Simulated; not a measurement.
Structure: SnS (zincblende), at its r2SCAN minimum. Space group F-43m (No. 216), cubic; a = 6.480 Å in the conventional setting, 34.02 Å³ an atom. Around Sn lie 4 S at 2.81 Å; around S lie 4 Sn at 2.81 Å.

```xyz
2
Lattice="0.0000 3.2401 3.2401 3.2401 0.0000 3.2401 3.2401 3.2401 0.0000" Properties=species:S:1:pos:R:3 pbc="T T T"
Sn    0.0000    0.0000    0.0000
S     1.6201    1.6201    1.6201
```

The questions ask for values computed with an electronic-structure code on this geometry. No magnetic order and no zero-point or thermal motion; the cell was built from a prototype and may be hypothetical.

Task: What gap does PBE give, and where are the band edges?

Result: With PBE the valence top lies at W and the conduction bottom at X, 0.10 eV higher; the smallest vertical gap, at X, is 0.70 eV.

Task: Estimate the gap with HSE06 on 6×6×6.

Result: With HSE06 the valence top lies at W and the conduction bottom at X, 0.47 eV higher; the smallest vertical gap, at X, is 1.13 eV. The gap differs by +0.37 eV from PBE's.

Task: How does the gap change from PBE to HSE06+SOC (4×4×4)?

Result: With HSE06+SOC the valence top lies at W and the conduction bottom at X, 0.43 eV higher; the smallest vertical gap, at X, is 1.12 eV. The gap differs by +0.33 eV from PBE's.

Task: What does PBE0 give for the gap (6×6×6 mesh)?

Result: PBE0 gives an indirect gap of 1.09 eV, from W to X; the least direct gap is 1.79 eV at X. The gap differs by +0.99 eV from PBE's.

Only the levels marked +SOC include spin-orbit coupling.

The meshes of the hybrids are coarse, so their gaps aren't converged to the digits shown.

Time and hardware: 6 timed runs behind this (inputs of 2 atoms) took 2.6 s to 1.7 min of wall time each (median 35 s), on 2 threads of Arm Neoverse V2. Among them: PBE band structure, 2.6 s; PBE relaxation, 8.2 s; r2SCAN relaxation, 8.2 s; HSE06 single point, 62 s; PBE0 single point, 62 s. The times give a sense of scale, and aren't a controlled comparison. The hosts were shared, and the program was a development build.
